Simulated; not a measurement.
Density of states of a AgGeTeSe cell (elements on a rock salt lattice, relaxed), per eV and atom, broadened by Gaussian smearing of width 0.1 eV and averaged over bins of 0.4 eV, from 8 eV under the Fermi level at most up to where the solved bands end.

Method: DFT PBE, scalar-relativistic, plane waves, PAW.

Plane waves to 420 eV, a k mesh through Γ of 5×5×4 on the computed 24-atom cell and Gaussian smearing (0.10 eV); no spin polarisation.

```yaml
crystal:
  lattice:
    - [-5.85744, -5.65932, 0.07943]
    - [-0.06887, 5.64877, 5.75037]
    - [-5.79637, 5.67768, -5.71041]
  atoms:
    - { symbol: Ge, position: [0.53830, 0.02080, 0.99754] }
    - { symbol: Ge, position: [0.98225, 0.98043, 0.99030] }
    - { symbol: Ge, position: [0.67166, 0.33153, 0.32916] }
    - { symbol: Ge, position: [0.19375, 0.34934, 0.34884] }
    - { symbol: Ge, position: [0.98522, 0.51031, 0.99258] }
    - { symbol: Ge, position: [0.66798, 0.85376, 0.33860] }
    - { symbol: Se, position: [0.66720, 0.32265, 0.84283] }
    - { symbol: Se, position: [0.81769, 0.64561, 0.15513] }
    - { symbol: Se, position: [0.15189, 0.81744, 0.84200] }
    - { symbol: Se, position: [0.66219, 0.83196, 0.83982] }
    - { symbol: Se, position: [0.52392, 0.01641, 0.50112] }
    - { symbol: Se, position: [0.81984, 0.15981, 0.15986] }
    - { symbol: Ag, position: [0.82383, 0.15956, 0.66815] }
    - { symbol: Ag, position: [0.34862, 0.15727, 0.66841] }
    - { symbol: Ag, position: [0.50363, 0.49719, 0.99258] }
    - { symbol: Ag, position: [0.84138, 0.67536, 0.68498] }
    - { symbol: Ag, position: [0.33598, 0.68879, 0.67468] }
    - { symbol: Ag, position: [0.15928, 0.82729, 0.32087] }
    - { symbol: Te, position: [0.16121, 0.31674, 0.82370] }
    - { symbol: Te, position: [0.50534, 0.51492, 0.50811] }
    - { symbol: Te, position: [0.99791, 0.51170, 0.49690] }
    - { symbol: Te, position: [0.32669, 0.65932, 0.16147] }
    - { symbol: Te, position: [0.00348, 0.99537, 0.49123] }
    - { symbol: Te, position: [0.32041, 0.15731, 0.16527] }
```

```tsv
E − E_F (eV)	total	Ag 4d	Se 4p	Te 5p	Ge 4p
-7.85	0.441	0.008	0.064	0.046	0.005
-7.45	0.178	0.004	0.022	0.019	0.002
-7.05	0.146	0.004	0.019	0.017	0.002
-6.65	0.037	0.001	0.005	0.004	0.000
-6.25	0.000	0.000	0.000	0.000	0.000
-5.85	0.000	0.000	0.000	0.000	0.000
-5.45	0.263	0.082	0.051	0.070	0.036
-5.05	0.930	0.384	0.166	0.211	0.111
-4.65	1.651	1.015	0.262	0.204	0.106
-4.25	1.990	1.508	0.185	0.152	0.064
-3.85	1.783	1.537	0.079	0.088	0.039
-3.45	1.129	0.700	0.149	0.128	0.090
-3.05	0.855	0.283	0.199	0.180	0.117
-2.65	0.757	0.142	0.240	0.182	0.126
-2.25	0.706	0.102	0.228	0.201	0.107
-1.85	0.629	0.072	0.229	0.194	0.083
-1.45	0.650	0.069	0.234	0.215	0.074
-1.05	0.658	0.067	0.224	0.235	0.069
-0.65	0.571	0.057	0.190	0.212	0.048
-0.25	0.500	0.050	0.152	0.179	0.042
0.15	0.409	0.038	0.115	0.157	0.028
0.55	0.256	0.029	0.056	0.120	0.014
0.95	0.045	0.002	0.004	0.009	0.018
1.35	0.284	0.003	0.021	0.023	0.148
```

The columns after the total are the largest Löwdin projections on the valence shells of the potentials, so they needn't add up, and the weight of a shell that a potential lacks goes to other orbitals. The cell has no gap on the mesh.

Spin-orbit coupling is left out, which matters for the bands of heavy elements.

Cost: 2 runs of about 61 core-minutes in all (earlier runs that led there not counted), on Arm Neoverse V2 (shared hosts).